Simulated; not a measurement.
Start of a relaxation of MgZn2O3:

```cif
data_structure
_symmetry_space_group_name_H-M 'P3m1'
_symmetry_Int_Tables_number 156
_cell_length_a 3.2601
_cell_length_b 3.2601
_cell_length_c 7.9857
_cell_angle_alpha 90.000
_cell_angle_beta 90.000
_cell_angle_gamma 120.000
_cell_volume 73.50
loop_
_atom_site_label
_atom_site_type_symbol
_atom_site_symmetry_multiplicity
_atom_site_Wyckoff_symbol
_atom_site_fract_x
_atom_site_fract_y
_atom_site_fract_z
_atom_site_occupancy
Mg1 Mg 1 a 0.00000 0.00000 0.00000 1
Zn1 Zn 1 b 0.33333 0.66667 0.66667 1
Zn2 Zn 1 c 0.66667 0.33333 0.33333 1
O1 O 1 a 0.00000 0.00000 0.75000 1
O2 O 1 b 0.33333 0.66667 0.41667 1
O3 O 1 c 0.66667 0.33333 0.08333 1
```

Method: DFT PBE, scalar-relativistic, plane waves, PAW. Cutoff 420 eV, Gaussian smearing, Γ-centred meshes. Cell and atoms relax on a converged mesh. The steps can't lower the symmetry of their start. No spin polarisation.

A guess keeps its type if space group and coordination stay and the shape of the cell changes little (axis ratios within about 15 %, angles within 6°); the volume may change.

Task: Does it keep its structure type, or change into something else?

Result: It keeps its type. The symmetry stays P3m1 (No. 156). The volume per atom stays near 12.3 Å³. The shortest distance goes from 2.00 Å (Mg–O and Zn–O) to 1.99 Å (Mg–O). The ratio c/a of the conventional cell changes by a factor of 1.00. Counting neighbours within 15 % of an atom's shortest distance, the start has Mg 4, O 4, Zn 4 and the end Mg 4, O 4, Zn 4.

The last run used a 12×12×4 mesh (in the run's order of axes) for its 6-atom cell and Gaussian smearing of 0.02 eV. Symmetry constrained the relaxation, so the result can be a saddle point.

Wall times with 6 atoms in the input, where recorded: PBE single point, 5.7 s; PBE cell relaxation, 1.9 min. They ran on one thread of Intel Xeon at 2.5 GHz (Skylake/Cascade Lake). Launch command: `dft run input.yaml --threads 1 --pin off --max-ram 2560MiB --backend cpu --events-out ev --progress --plain --runs-dir out`. This isn't a like-for-like benchmark. The hosts were shared, and the program was a development build.
